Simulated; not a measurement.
**SbBr2: before and after**

Computed with an electronic-structure code, DFT PBE, scalar-relativistic, plane waves, PAW. Settings: cutoff 420 eV, Γ-centred meshes no coarser than 0.19 Å⁻¹ for metals and 0.3 Å⁻¹ for insulators (2π included), Gaussian smearing.

The start was the cadmium chloride type (R-3m, No. 166), relaxed within its symmetry. A cell of 6 atoms (2 times the primitive one) was then disturbed at random, relaxed without symmetry and relaxed once more on a fine mesh. The k mesh leaves about 4 meV/atom of noise in metals. No dispersion correction is applied, so the spacing between layers, chains or molecules is poorly fixed, and with it the volume and density. Spin–orbit coupling is left out.

Before:

```
Sb Br
1.0
     2.31497    1.33655    6.30137
    -2.31497    1.33655    6.30137
     0.00000   -2.67310    6.30137
Sb Br
1 2
Direct
  0.00000 0.00000 0.00000
  0.73753 0.73753 0.73753
  0.26247 0.26247 0.26247
```

After:

```
Sb Br
1.0
     6.50044   -2.16376    0.00000
     6.50044    2.16376    0.00000
    -0.89623    0.00000    8.85756
Sb Br
2 4
Direct
  0.77651 0.22349 0.25000
  0.22349 0.77651 0.75000
  0.94187 0.29132 0.62455
  0.29132 0.94187 0.12455
  0.05813 0.70868 0.37545
  0.70868 0.05813 0.87545
```

Task: Is this a distortion of the same structure or a reconstruction, and what lowers the energy?

Result: A reconstruction, from R-3m (No. 166) to C2/c (No. 15). Br–Sb bonds form, at 2.62 Å where the closest pair was 2.99 Å apart.

Task: What does it gain?

Result: 77 meV/atom, with the volume going from 38.99 to 41.53 Å³/atom. Against the elements the energy goes from -0.25 to -0.32 eV/atom.

Cost: 4 runs of about 14 core-minutes in all, on Intel Xeon 6975P-C (Granite Rapids) (shared hosts).